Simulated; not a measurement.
## Two states of MnBiO3

```
Mn O Bi
1.0
     0.00000    4.05253    4.05253
     4.05253    0.00000    4.05253
     4.05253    4.05253    0.00000
Mn O Bi
2 6 2
Direct
  0.00000 0.00000 0.00000
  0.50000 0.50000 0.50000
  0.75000 0.25000 0.25000
  0.25000 0.75000 0.75000
  0.25000 0.75000 0.25000
  0.75000 0.25000 0.75000
  0.25000 0.25000 0.75000
  0.75000 0.75000 0.25000
  0.25000 0.25000 0.25000
  0.75000 0.75000 0.75000
```

Level: PBE; 420 eV; 5×5×5 Γ-centred mesh; fermi-dirac occupations (width 0.0125 eV); the program, fixed geometry.

State A: Mn1 up, Mn2 up (collinear spin). State B: Mn1 up, Mn2 down (collinear spin).

Q: Compare the two self-consistent states.

A: State A is lower by 67.6 meV an atom at zero smearing.

| state | free energy (meV/atom) | largest moment in a small sphere (μB) | net moment (μB/cell) | gap on mesh (eV) | pressure (GPa) | largest force (eV/Å) |
| --- | --- | --- | --- | --- | --- | --- |
| A | 0.0 | 3.25 | 7.71 | metal | -15.1 | 0.00 |
| B | 67.6 | 2.92 | 0.00 | metal | -15.9 | 0.00 |

Origin: a known structure type with other elements, at an estimated volume, so it need not be a known compound. Caveats: semilocal functionals often miss the gap of such magnets; atoms or cell far from equilibrium.

Of two timed runs behind this (inputs of 10 atoms), the shorter needed 51 s of wall time and the longer 55 s, on 2 threads of Arm Neoverse V1. Launch command: `dft run input.yaml --threads 2 --pin off --max-ram 5120MiB --backend cpu --events-out ev --progress --plain --runs-dir out`. The hosts were shared, and the program was a development build.
